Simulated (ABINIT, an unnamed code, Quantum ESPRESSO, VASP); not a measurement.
**GaF: 4 runs at one level of theory**

```
Ga F
1.0
     0.00000    2.57696    2.57696
     2.57696    0.00000    2.57696
     2.57696    2.57696    0.00000
Ga F
1 1
Direct
  0.25000 0.25000 0.25000
  0.00000 0.00000 0.00000
```

Alike in all runs: task single point; functional PBE; k mesh 9 × 9 × 9; occupations fermi-dirac, width 0.05 eV; no spin polarisation; no spin-orbit coupling. Pressure is positive in compression and, in plane waves, holds the error of the finite cutoff, which the unnamed code's Pulay term estimates and takes out.

```csv
program and potentials,plane-wave cutoff (eV),notes,pressure (GPa)
"unnamed code, unnamed-code PAW (earlier soft set)",420,Pulay term of +0.21 GPa included,14.48
"VASP, PBE PAW files F, Ga_d, 520 eV",520,-,14.52
"Quantum ESPRESSO, SSSP 1.3 efficiency PBE",952,-,?
"ABINIT, JTH PAW PBE v2.0",626,-,14.33
```

Task: Estimate from the other rows what the run with Quantum ESPRESSO, SSSP 1.3 efficiency PBE gave.

Result: Pressure 14.43 GPa. The other rows, which needn't bracket it: pressure 14.33 to 14.52.

How long it took:

- unnamed code: 1.3 s of wall time on 1 thread of an Intel Xeon at 2.3 GHz, started by `dft run input.yaml --threads 1 --pin off --max-ram 3584MiB --backend cpu --events-out ev --progress --plain --runs-dir out`.
- VASP: on 1 core of an Intel Xeon Platinum 8375C (Ice Lake), started by `mpirun -np 1 vasp_std > vasp.out`.
- Quantum ESPRESSO: on 1 thread of an Arm Neoverse V2.
- ABINIT: on 1 thread of an Arm Neoverse V1, started by `abinit run.abi > log 2>&1`.

Each run was timed once on a host shared with other jobs, which can slow it. A time includes anything else that the run computed. The unnamed code was a development build. The version of Quantum ESPRESSO was 7.5.
